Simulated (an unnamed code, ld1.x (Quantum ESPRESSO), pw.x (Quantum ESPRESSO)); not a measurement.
## Equation-of-state test of one PAW potential (Fe (Z = 26))

Fe, PAW, made with ld1.x (Quantum ESPRESSO) 7.5 (PBE, scalar-relativistic). Core [Ar], reference 3d6 4s1 4p1. Waves: 4s (bound): rcut 2.00, rcutus 2.55 bohr; 4s channel at 4.15 Ry: rcut 2.00, rcutus 2.55 bohr; 4p (bound): rcut 2.65, rcutus 3.65 bohr; 4p channel at 4.55 Ry: rcut 2.65, rcutus 3.65 bohr; 3d (bound): rcut 1.45, rcutus 1.85 bohr; 3d channel at 0.65 Ry: rcut 1.45, rcutus 1.85 bohr. Local part: all-electron potential smoothed inside 2.20 bohr (lloc = -1). Core correction: a·sin(br)/r model core inside 1.20 bohr. Augmentation charge: PSQ, inside the norm-conserving radii.

Atomic tests: cutoffs needed: 30 Ry and 50 Ry (the cutoffs (Ry, on a coarse ladder) from which the occupation-weighted sum of valence levels, in a spherical-Bessel basis at the reference potential, stays within 10 and 1 mRy of its value at 400 Ry); ghost test: no extra level below or beside the all-electron valence levels (s, p, d, f tested) (spherical-Bessel basis up to 400 Ry, 20 bohr box); configuration tests: 1 of 7 tests not solved or not reliable.

Crystal test: diamond Fe in pw.x 7.5, no spin, 9³ k-points, Fermi–Dirac smearing 0.01 Ry, cutoffs 60/480 Ry. The lattice is a test structure that the element need not adopt, and mesh and smearing are coarse. Spin polarisation and strong correlation are left out, which matters for this element.

pw.x input:

```
&control
  calculation='scf', prefix='x', pseudo_dir='./', outdir='./tmp', tstress=.true., disk_io='none'
/
&system
  ibrav=0, nat=2, ntyp=1, ecutwfc=60, ecutrho=480, nbnd=16,
  occupations='smearing', smearing='fd', degauss=0.01
/
&electrons
  conv_thr=1e-09, mixing_beta=0.4, electron_maxstep=70
/
ATOMIC_SPECIES
Fe 1.0 Fe.UPF
CELL_PARAMETERS angstrom
  0.00000000 2.43995610 2.43995610
  2.43995610 0.00000000 2.43995610
  2.43995610 2.43995610 0.00000000
ATOMIC_POSITIONS crystal
Fe 0.0000 0.0000 0.0000
Fe 0.2500 0.2500 0.2500
K_POINTS automatic
9 9 9 0 0 0
```

```bash
pw.x < Fe.scf.in > Fe.scf.out
```

Task: How does the run end?

Result: It converges; the pressure is -1.74 GPa against -0.18 GPa from all-electron LAPW. The largest radius (3.65 bohr) exceeds half the bond length (2.00 bohr), so the spheres overlap, which is one possible source of error among others. Atomic configuration tests: 1 of 7 tests not solved or not reliable. The log shows:

```
     unit-cell volume          =     196.0526 (a.u.)^3
     number of electrons       =        16.00
     number of Kohn-Sham states=           16
     kinetic-energy cutoff     =      60.0000  Ry
     charge density cutoff     =     480.0000  Ry
     scf convergence threshold =      1.0E-09
     Exchange-correlation= SLA  PW   PBX  PBC
     number of k points=    35  Fermi-Dirac smearing, width (Ry)=  0.0100
     iteration #  1     ecut=    60.00 Ry     beta= 0.40
     total energy              =    -283.25652589 Ry
     estimated scf accuracy    <       0.09479764 Ry
     iteration #  2     ecut=    60.00 Ry     beta= 0.40
     total energy              =    -283.25888885 Ry
     estimated scf accuracy    <       0.04684655 Ry
     iteration #  3     ecut=    60.00 Ry     beta= 0.40
     total energy              =    -283.25869181 Ry
     estimated scf accuracy    <       0.01176522 Ry
     iteration #  4     ecut=    60.00 Ry     beta= 0.40
     total energy              =    -283.26007732 Ry
     estimated scf accuracy    <       0.00015516 Ry
     [... 7 iterations left out ...]
     iteration # 12     ecut=    60.00 Ry     beta= 0.40
     total energy              =    -283.26081259 Ry
     estimated scf accuracy    <       0.00000004 Ry
     iteration # 13     ecut=    60.00 Ry     beta= 0.40
     total energy              =    -283.26081261 Ry
     estimated scf accuracy    <          2.4E-09 Ry
     iteration # 14     ecut=    60.00 Ry     beta= 0.40
     total energy              =    -283.26081261 Ry
     estimated scf accuracy    <          5.4E-09 Ry
     iteration # 15     ecut=    60.00 Ry     beta= 0.40
     the Fermi energy is     9.5048 ev
!    total energy              =    -283.26081261 Ry
     estimated scf accuracy    <          5.8E-11 Ry
     smearing contrib. (-TS)   =      -0.01102845 Ry
     convergence has been achieved in  15 iterations
          total   stress  (Ry/bohr**3)                   (kbar)     P=      -17.41
     Message from routine punch:
     Nothing written, as per user request (disk_io='none')
```

Time and hardware: one of the runs behind this took 2.4 s on one thread (processor not recorded).
